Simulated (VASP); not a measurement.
## CuO: elastic constants with r2SCAN

The system is CuO.

```
Cu O
1.0
     3.28802    0.00000    0.00000
    -1.64401    2.84751    0.00000
     0.00000    0.00000    5.38502
Cu O
2 2
Direct
  0.66667 0.33333 0.00000
  0.33333 0.66667 0.50000
  0.66667 0.33333 0.62520
  0.33333 0.66667 0.12520
```

Measurements of this composition are mostly on another form, of space group No. 15.

```yaml
Program: VASP 6.6.1
Task: elastic constants
Functional: r2SCAN
Potentials_or_basis: VASP PAW PBE potentials, release 64 (Cu, O)
Cutoff: 600 eV
k_mesh: 5 × 5 × 3
Occupations: gaussian, width 0.05 eV
Spin: no spin polarisation
Ions_in_elastic_constants: relaxed
Further_INCAR_settings: ALGO = Normal; EDIFF = 1e-08; IBRION = 6; POTIM = 0.015; NSW = 1; ISIF = 3
```

| Item | Value |
| --- | --- |
| Relaxed volume | 11.15 Å³/atom |
| Relaxed cell | a = 3.116 Å, b = 3.116 Å, c = 5.302 Å, α = 90.00°, β = 90.00°, γ = 120.00° |
| Space group after relaxing (to 0.05 Å) | P6_3mc (No. 186) |
| Voigt bulk modulus | 157 GPa |
| Highest phonon frequency at Γ, LO-TO splitting left out | 503 cm⁻¹ |

The path:
```csv
step,energy change (eV),largest force (eV/Å),pressure (GPa),volume (Å³)
1,0.0000,0.0550,-14.08,50.42
2,-0.2286,0.1127,8.11,42.76
3,-0.2775,0.0969,-0.02,44.78
4,-0.2774,0.0977,0.36,44.67
5,-0.2805,0.0747,0.38,44.65
6,-0.2858,0.0398,0.39,44.57
7,-0.2840,0.0369,0.27,44.39
8,-0.2873,0.0348,0.37,44.51
9,-0.2874,0.0235,0.34,44.49
10,-0.2874,0.0278,0.35,44.50
11,-0.2869,0.0497,-0.76,44.81
12,-0.2877,0.0003,-0.06,44.61
13,-0.2877,0.0023,-0.03,44.60
14,-0.2877,0.0060,0.06,44.58
15,-0.2877,0.0006,-0.01,44.60
16,-0.2877,0.0010,0.00,44.59
```

Final structure:
```yaml
crystal:
  lattice:
    - [3.11639, 0.00000, 0.00000]
    - [-1.55819, 2.69887, 0.00000]
    - [0.00000, 0.00000, 5.30205]
  atoms:
    - { symbol: Cu, position: [0.66667, 0.33333, 0.99352] }
    - { symbol: Cu, position: [0.33333, 0.66667, 0.49352] }
    - { symbol: O, position: [0.66667, 0.33333, 0.63168] }
    - { symbol: O, position: [0.33333, 0.66667, 0.13168] }
```

Phonon frequencies in cm⁻¹ (negative: imaginary):
```csv
q point,frequencies
"(0.000, 0.000, 0.000)",-1 -1 -1 64 64 248 326 326 328 328 407 503
```

Elastic tensor in Voigt notation (GPa, in the Cartesian axes of the cell as first typed):
```
162 142 138   0   0   0
142 162 138   0   0   0
138 138 258   0   0   0
  0   0   0   9   0   0
  0   0   0   0   9   0
  0   0   0   0   0  10
```

Clamped-ion elastic tensor (GPa):
```
223 133  93   0   0   0
133 223  93   0   0   0
 93  93 335   0   0   0
  0   0   0  42   0   0
  0   0   0   0  42   0
  0   0   0   0   0  45
```

It took 28 min on 1 thread of Intel(R) Xeon(R) 6975P-C (Granite Rapids) (shared host), peak memory 0.25 GiB.

Caveat: the k mesh is coarse (spacing up to 0.44 Å⁻¹), so the values aren't converged; the PAW data sets were made with another functional, which shifts forces and pressure a little; the run has no spin polarisation.
